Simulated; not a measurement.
# Thermal properties of Zr$_{3}$TiB$_{4}$ from its phonons

These are results of DFT PBE, scalar-relativistic, plane waves, PAW, not measurements. Plane waves to 420 eV; Γ-centred k mesh 6×6×10; Gaussian smearing of 0.10 eV. No spin polarisation. Phonons by linear response, acoustic sum rule imposed.

Equilibrium structure at this level:
```cif
data_structure
_symmetry_space_group_name_H-M 'Cmmm'
_symmetry_Int_Tables_number 65
_cell_length_a 6.7936
_cell_length_b 9.6285
_cell_length_c 3.4196
_cell_angle_alpha 90.000
_cell_angle_beta 90.000
_cell_angle_gamma 90.000
_cell_volume 223.68
loop_
_atom_site_label
_atom_site_type_symbol
_atom_site_symmetry_multiplicity
_atom_site_Wyckoff_symbol
_atom_site_fract_x
_atom_site_fract_y
_atom_site_fract_z
_atom_site_occupancy
Zr1 Zr 4 e 0.25000 0.75000 0.00000 1
Zr2 Zr 2 c 0.50000 0.00000 0.50000 1
Ti1 Ti 2 d 0.00000 0.00000 0.50000 1
B1 B 4 g 0.76494 0.00000 0.00000 1
B2 B 4 j 0.50000 0.74202 0.50000 1
```

It was reached by relaxing an invented guess, and it needn't be the stable form of this composition. In a metal, frequencies and elastic constants depend on the k mesh and the smearing, soft modes and shear constants most. The q mesh is coarse, so values between its points are rough.

Force constants from linear response on a 1×1×2 q mesh, interpolated to a fine mesh.

Phonon density of states, in bins of 10 cm⁻¹:
(bin centre (cm⁻¹), share of modes (%)): (5, 0.0), (15, 0.0), (25, 0.0), (35, 0.1), (45, 0.1), (55, 0.2), (65, 0.2), (75, 0.3), (85, 0.4), (95, 0.6), (105, 0.8), (115, 1.0), (125, 1.5), (135, 1.9), (145, 2.1), (155, 3.3), (165, 4.4), (175, 5.1), (185, 5.9), (195, 6.0), (205, 7.5), (215, 3.8), (225, 2.5), (235, 1.2), (245, 1.0), (255, 0.0), (265, 0.0), (275, 0.0), (285, 0.0), (295, 0.0), (305, 0.0), (315, 0.0), (325, 0.0), (335, 0.0), (345, 0.0), (355, 0.4), (365, 0.8), (375, 1.0), (385, 2.8), (395, 3.3), (405, 4.8), (415, 4.2), (425, 2.0), (435, 1.1), (445, 4.4), (455, 4.7), (465, 2.9), (475, 4.5), (485, 3.3), (495, 3.8), (505, 1.9), (515, 1.1), (525, 0.9), (535, 1.0), (545, 1.0), (555, 0.0)

(1) How much zero-point energy does an atom carry?

(2) How large are the vibrational entropy and heat capacity at 300 K?

(3) Tabulate them against temperature.

Results:

(1) 58.3 meV.

(2) S = 2.44 k_B and C_V = 2.44 k_B per atom, 81 % of the Dulong–Petit value.

(3)
```tsv
T (K)	F_vib (meV/atom)	S (k_B/atom)	C_V (k_B/atom)
100	57.0	0.51	1.00
200	48.2	1.54	1.98
300	30.9	2.44	2.44
400	6.6	3.18	2.66
500	-23.4	3.78	2.77
600	-58.3	4.29	2.84
700	-97.2	4.73	2.88
800	-139.7	5.12	2.91
900	-185.4	5.46	2.93
1000	-233.8	5.77	2.94
```

The PBE phonon run behind this took 3.7 min of wall time on 3 threads of Intel Xeon 6975P-C (Granite Rapids), with a peak memory of 1.7 GiB. Launch command: `dft run input.yaml --threads 3 --pin off --max-ram 7680MiB --backend cpu --events-out ev --progress --plain --runs-dir out`. The host was shared with other jobs. The program was a development build.
